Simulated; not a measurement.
AlN with Fe replacing Al — Fe-57 Mössbauer parameters

Cell: a supercell of AlN (wurtzite type, P6_3mc) built from a COD entry, with the ions relaxed around the defect (PBE).

```xyz
48
Lattice="9.3390 0.0000 0.0000 -3.1130 5.3919 0.0000 0.0000 0.0000 9.9620" Properties=species:S:1:pos:R:3 pbc="T T T"
Fe   -0.0028    1.7965   -0.0014
Al   -0.0001    1.7974    4.9654
Al   -1.5618    4.4902   -0.0003
Al   -1.5584    4.4919    4.9769
Al    3.1184    1.7976   -0.0022
Al    3.1160    1.7979    4.9772
Al    1.5660    4.5020   -0.0040
Al    1.5600    4.4964    4.9774
Al    6.2208    1.8025   -0.0018
Al    6.2231    1.7988    4.9767
Al    4.6664    4.4826   -0.0032
Al    4.6686    4.4893    4.9767
Al    1.5666    0.8940    2.4959
Al    1.5578    0.8976    7.4527
Al    0.0022    3.6061    2.4949
Al    0.0006    3.5971    7.4532
Al    4.6705    0.9000    2.4860
Al    4.6699    0.9000    7.4702
Al    3.1113    3.5928    2.4865
Al    3.1137    3.5940    7.4676
Al    7.7716    0.8916    2.4955
Al    7.7800    0.8973    7.4510
Al    6.2262    3.5951    2.4874
Al    6.2254    3.5939    7.4654
N    -0.0007    1.7967    1.9631
N    -0.0004    1.7976    6.8710
N    -1.5559    4.4935    1.8995
N    -1.5608    4.4905    6.8733
N     3.1133    1.7964    1.8988
N     3.1157    1.7989    6.8758
N     1.5577    4.4950    1.8977
N     1.5610    4.4959    6.8771
N     6.2266    1.7986    1.8988
N     6.2231    1.7998    6.8750
N     4.6685    4.4913    1.8980
N     4.6701    4.4892    6.8757
N     1.5615    0.8962    4.3949
N     1.6000    0.8742    9.3476
N     0.0015    3.6007    4.3946
N     0.0040    3.6473    9.3483
N     4.6702    0.8997    4.3857
N     4.6733    0.9064    9.3714
N     3.1124    3.5936    4.3864
N     3.1107    3.5882    9.3696
N     7.7768    0.8948    4.3954
N     7.7319    0.8679    9.3465
N     6.2257    3.5947    4.3859
N     6.2259    3.5954    9.3686
```

Sites (sets of like atoms) are named by element and the number of their first atom in this list.

Level of theory: DFT, r2SCAN, plane waves and PAW, scalar-relativistic, collinear spin, 500 eV cutoff, Γ-centred 3×4×2 k-points, Fermi–Dirac smearing 0.01 eV. Start moments as typed (μB): 5 on each Fe, none on the rest. The program fits them to the shells of the files, so those used differ somewhat.

Isomer shifts (against α-Fe) follow from the electron density at the nucleus, δ = α(ρ − ρ₀), with α = -0.330 mm s⁻¹ a₀³ and ρ₀ = 14889.24 a₀⁻³ from a line fitted to 9 measured compounds at this level of theory (rms miss 0.08 mm/s). ΔE_Q = ½eQV_zz(1 + η²/3)^½ with Q = 0.160 b for the 14.4 keV state. B_c is the Fermi-contact field along the atom's own moment; orbital and dipolar fields are not included.

**Question.** Give the isomer shift and quadrupole splitting and contact field of each Fe site.

**Answer.** 

```tsv
site	atoms	first shell	ρ − ρ₀ (a₀⁻³)	δ (mm/s)	ΔE_Q (mm/s)	η	|m| (μB)	B_c (T)
Fe	1	4 N at 1.95–1.96 Å; also 1 N at 3.09 Å	-0.19	0.06	0.19	0.05	3.59	-17.4
```



The defect repeats with the cell of 48 atoms, so it feels its images: sites between two images don't show the values beside a lone defect, and zeros or small values of η there can come from the images' arrangement. The program didn't check the stability of this electronic state in full, so a lower one may lie near. With these PAW files V_zz is typically within 2 to 3 % of all-electron values, but misses above 10 % occur on Fe. Semilocal functionals underestimate the core's spin polarisation, so contact fields of ionic iron come out too small in magnitude. On Fe B_c is a small difference of large parts, and can be wrong severalfold and even in sign.

Hardware: 4 threads of Arm Neoverse V2 (aarch64; 8 cores open to the job, memory cap 8.0 GiB, no GPU), a shared host with a load of 0.3 a core. Wall time 4.5 min, CPU time 18 min, peak memory 4.1 GiB.
